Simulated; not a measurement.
Structure: In4P3N as one 8-atom ordering (I-42m) on the zincblende lattice, at its r2SCAN minimum. Space group I-42m (No. 121), tetragonal; conventional cell a = 5.690 Å, c = 11.264 Å, 22.79 Å³ an atom. N is surrounded by 4 In at 2.21 Å; In is surrounded by 1 N at 2.21 Å and 3 P at 2.53–2.58 Å; P is surrounded by 4 In at 2.53 Å; P is surrounded by 4 In at 2.58 Å.

```xyz
8
Lattice="-2.8450 2.8450 5.6322 2.8450 -2.8450 5.6322 2.8450 2.8450 -5.6322" Properties=species:S:1:pos:R:3 pbc="T T T"
N     0.0000    0.0000    0.0000
In    1.5809    1.5809    4.3384
P     2.8450    0.0000    2.8161
In   -1.5809    1.5809    6.9261
P     0.0000    0.0000    5.6322
In    1.2641    1.2641   -1.2939
P     0.0000    2.8450    2.8161
In    1.5809   -1.5809    6.9261
```

3 runs of the program on this cell differ in the functional (and in the settings that go with it). Levels are in eV from each run's valence top; v1 is the last filled band, c1 the first empty one.

Run A, mean stress +2.0 GPa (compression positive):
```
point     v4     v3     v2     v1    c1    c2
    Γ  -2.18  -0.03  -0.03  -0.01  0.02  2.08
    X  -0.82  -0.63  -0.60  -0.50  0.86  2.32
    P  -1.21  -1.21  -0.58  -0.52  1.51  2.59
```

Run B, mean stress 0.0 GPa (compression positive):
```
point     v4     v3     v2     v1    c1    c2
    Γ  -2.29  -0.05  -0.05   0.00  0.31  2.36
    X  -0.87  -0.68  -0.64  -0.55  1.12  2.72
    P  -1.27  -1.27  -0.63  -0.57  1.74  2.96
```

Run C, mean stress -0.5 GPa (compression positive):
```
point     v4     v3     v2     v1    c1    c2
    Γ  -2.40  -0.05  -0.05   0.00  0.68  2.73
    X  -0.93  -0.67  -0.67  -0.56  1.57  3.15
    P  -1.31  -1.31  -0.65  -0.58  2.21  3.44
```

Question: Match the runs to PBE, r2SCAN, HSE06.

Answer: A is PBE, B is r2SCAN, C is HSE06. In order of the gap: PBE 0.02, r2SCAN 0.31, HSE06 0.68 eV. The stress vanishes for r2SCAN, which relaxed the cell.

Spin-unpolarised throughout. Whether this structure exists isn't addressed.

Spin-orbit coupling is left out, which matters wherever the heavy atoms make up the band edges.

The stress of a hybrid is loosely converged in these runs.

Gaps or overlaps of about a tenth of an eV are at the limit of these meshes: between the points read a gap can be smaller or closed.

Wall time of the runs with 8 atoms in the input: PBE band structure, 19 s; r2SCAN single point, 25 s; PBE relaxation, 49 s; r2SCAN relaxation, 61 s; HSE06 single point, 3.8 min. They ran on 4 threads of Arm Neoverse V1. Launch command: `dft run input.yaml --threads 4 --pin off --max-ram 6451MiB --backend cpu --events-out ev --progress --plain --runs-dir out`. Each time covers all that its run computed. The hosts were shared, and the program was a development build.
